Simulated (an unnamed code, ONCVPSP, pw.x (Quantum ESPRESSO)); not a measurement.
## lithium (Li): does the ONCV potential hold in the solid?

ONCVPSP 4.0.1 input, shortened (lines: element, Z, core and valence counts, functional; n l f; lmax; l rc ep ncon nbas qcut; lloc lpopt rc5 dvloc0; l nproj debl; icmod fcfact rcfact), PBEsol, scalar-relativistic:

```
  Li 3.00    0    2  -116133      upf
    1    0    2.00
    2    0    1.00
    2
    0    1.30    0.00    4    8    8.30
    1    1.25    0.09    4    8    6.00
    2    1.30    0.07    3    7    8.30
    4    3    1.15    2.00
    0    2    2.80
    1    2    3.60
    2    2    3.40
    0    0.00    0.00
```

Atomic tests: cutoffs needed: 28 Ha and 33 Ha (the cutoffs (Ha) at which the residual kinetic energy of the hardest occupied pseudo-wave falls to 1 and 0.1 mHa per electron); ghost test: no bound ghost flagged; no localised positive-energy state flagged; largest excitation error: +1439 meV (all-electron minus pseudo) for 1s1 2s1, out of 4 test configurations.

Crystal test: diamond Li in pw.x 7.5, no spin, 8³ k-points, Fermi–Dirac smearing 0.01 Ry, cutoffs 80/320 Ry. The reference is all-electron LAPW (unnamed code) with the same functional, mesh and smearing; V0 and B0 come from Birch–Murnaghan fits to the pressures at five volumes. Errors are pseudo minus all-electron; Δ is the rms difference of the E(V) curves that follow from these fits, minima aligned, over ±6 % about the mean V0. Mesh and smearing are coarse, so the numbers serve the comparison and aren't converged zero-temperature values; the lattice is a test structure that the element need not adopt.

```json
{"V (Å³/atom)": "24.641", "P all-electron (GPa)": "0.28", "P pseudo (GPa)": "0.28"}
{"V (Å³/atom)": "25.290", "P all-electron (GPa)": "0.13", "P pseudo (GPa)": "0.12"}
{"V (Å³/atom)": "25.938", "P all-electron (GPa)": "-0.02", "P pseudo (GPa)": "-0.02"}
{"V (Å³/atom)": "26.586", "P all-electron (GPa)": "-0.14", "P pseudo (GPa)": "-0.14"}
{"V (Å³/atom)": "27.235", "P all-electron (GPa)": "-0.26", "P pseudo (GPa)": "-0.26"}
```

All-electron: a0 = 5.914 Å (V0 = 25.86 Å³/atom), B0 = 5.4 GPa.

Pseudopotential: mean pressure error (GPa): -0.00; a0 (Å): 5.914; a0 error (%): -0.01; B0 error (%): +0.2; Δ (meV/atom): 0.0.

Problem. At the middle volume, how do free energy and pressure move when the wave cutoff is lowered (ecutrho kept at four times it)?

Solution.

```csv
cutoff (Ry),shift of F (meV/atom),shift of P (GPa)
36,+2083.4,-44.08
48,+299.5,-10.90
64,+6.6,-0.55
```

The run at the middle volume (29 k-points, 6 iterations) took about 9.5 s on one core of a shared host (Intel(R) Xeon(R) 6975P-C, 192 threads, 1512 GiB, load 47).
